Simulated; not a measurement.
Level of theory: DFT, r²SCAN, scalar-relativistic, no spin polarisation; plane waves to 500 eV with PAW datasets, Γ-centred 6×6×6 mesh, 0.05 eV Gaussian smearing. The datasets are the program's generated set soft_2.

A crystal of composition XCl, relaxed at this level of theory, gives this pattern between 10° and 80°.

Cu Kα1 powder pattern (kinematic, no thermal factors).
2θ (°) (relative intensity): 21.96 (57), 25.41 (100), 36.24 (76), 42.77 (32), 44.78 (27), 52.18 (13), 57.27 (14), 58.91 (35), 65.18 (26), 69.69 (10), 76.92 (8)

Question: Which lattice and cell does the pattern come from?

Answer: Cubic, space group Fm-3m (No. 225), a = 7.006 Å, b = 7.006 Å, c = 7.006 Å, α = 90.00°, β = 90.00°, γ = 90.00°. The line positions fix the lattice at most, not the space group, and lines under 1 % of the strongest aren't listed; this is the group of the computed cell.

The calculation on XCl, where X is one element, gave:

```yaml
Band_gap: 5.48 eV
Smallest_direct_gap: 5.51 eV
Bader_charges: X 0.86; Cl -0.86 e
Formation_energy_from_the_elements_0_K_uncorrected: -2.25 eV/atom
Bulk_modulus_Birch–Murnaghan: 14.3 GPa
Pressure_derivative_B0′: 5.2
Shear_modulus_Hill: 6.2 GPa
Young's_modulus: 16.1 GPa
Poisson's_ratio: 0.31
Elastically_stable: yes
```

Sites: X on 4b, Cl on 4a.

Question: Which element is X?
A. Ba
B. I
C. La
D. Cs

Answer: D. X is Cs, so the compound is CsCl.

The start was a prototype's sites filled with these elements; the Crystallography Open Database holds the compound in this structure.

Semilocal functionals underestimate band gaps, commonly by a third or more. Scalar-relativistic only: spin–orbit splittings of the heavy atoms' levels are missing.

Wall times with 2 atoms in the input, where recorded: r2SCAN single point (6 runs), 1.8 to 9.7 s each; r2SCAN elastic-constant run, 17 s. They ran on 2 threads of Arm Neoverse V2. Launch command: `dft run input.yaml --threads 2 --pin off --max-ram 2662MiB --backend cpu --events-out ev --progress --plain --runs-dir out`. Each time covers all that its run computed. The hosts were shared with other jobs. The program was a development build.
